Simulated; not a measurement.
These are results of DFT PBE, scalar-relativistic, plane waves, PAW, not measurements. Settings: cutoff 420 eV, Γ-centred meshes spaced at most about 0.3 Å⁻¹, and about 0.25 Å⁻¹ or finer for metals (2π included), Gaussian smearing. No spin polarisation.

Temperature and zero-point effects are left out.

Question: Order these relaxed structures of Ba2TaC2 by energy, lowest first, with the energy over the lowest of them.
1.

```cif
data_structure
_symmetry_space_group_name_H-M 'Immm'
_symmetry_Int_Tables_number 71
_cell_length_a 3.3129
_cell_length_b 6.1134
_cell_length_c 10.9313
_cell_angle_alpha 90.000
_cell_angle_beta 90.000
_cell_angle_gamma 90.000
_cell_volume 221.39
loop_
_atom_site_label
_atom_site_type_symbol
_atom_site_symmetry_multiplicity
_atom_site_Wyckoff_symbol
_atom_site_fract_x
_atom_site_fract_y
_atom_site_fract_z
_atom_site_occupancy
Ba1 Ba 4 i 0.00000 0.00000 0.66586 1
Ta1 Ta 2 a 0.00000 0.00000 0.00000 1
C1 C 4 j 0.50000 0.00000 0.87216 1
```

2.

```cif
data_structure
_symmetry_space_group_name_H-M 'P-6m2'
_symmetry_Int_Tables_number 187
_cell_length_a 3.6232
_cell_length_b 3.6232
_cell_length_c 10.2421
_cell_angle_alpha 90.000
_cell_angle_beta 90.000
_cell_angle_gamma 120.000
_cell_volume 116.44
loop_
_atom_site_label
_atom_site_type_symbol
_atom_site_symmetry_multiplicity
_atom_site_Wyckoff_symbol
_atom_site_fract_x
_atom_site_fract_y
_atom_site_fract_z
_atom_site_occupancy
Ba1 Ba 2 i 0.66667 0.33333 0.27313 1
Ta1 Ta 1 a 0.00000 0.00000 0.00000 1
C1 C 2 h 0.33333 0.66667 0.07933 1
```

3.

```cif
data_structure
_symmetry_space_group_name_H-M 'P-3m1'
_symmetry_Int_Tables_number 164
_cell_length_a 3.4501
_cell_length_b 3.4501
_cell_length_c 10.8377
_cell_angle_alpha 90.000
_cell_angle_beta 90.000
_cell_angle_gamma 120.000
_cell_volume 111.72
loop_
_atom_site_label
_atom_site_type_symbol
_atom_site_symmetry_multiplicity
_atom_site_Wyckoff_symbol
_atom_site_fract_x
_atom_site_fract_y
_atom_site_fract_z
_atom_site_occupancy
Ba1 Ba 2 d 0.66667 0.33333 0.27279 1
Ta1 Ta 1 a 0.00000 0.00000 0.00000 1
C1 C 2 d 0.66667 0.33333 0.89333 1
```

Answer: 2 (0 meV/atom), 3 (118 meV/atom), 1 (283 meV/atom). Forms: cell 2 P-6m2; cell 3 P-3m1; cell 1 Immm. Counting C atoms around Ba and Ta (those within 1.25 times the shortest such distance or 1.15 times the sum of covalent radii, 1.27 where that leaves under three; a plus sign parts nearer from farther groups): cell 2 has Ba 3, Ta 6; cell 3 has Ba 3, Ta 6; cell 1 has Ba 2+2, Ta 4. Cell 2 holds C–C pairs (shortest 1.62 Å) (bonds between like non-metal atoms; other contacts aren't counted). All come from invented guesses. Even the lowest of the cells shown lies +0.14 eV/atom against the elements.

Spin–orbit coupling, which can matter for Ta, is left out. Cells relaxed within their symmetry can be saddle points. Some structure types and database cells were kept out of the candidates from the start, so a known form may be missing.
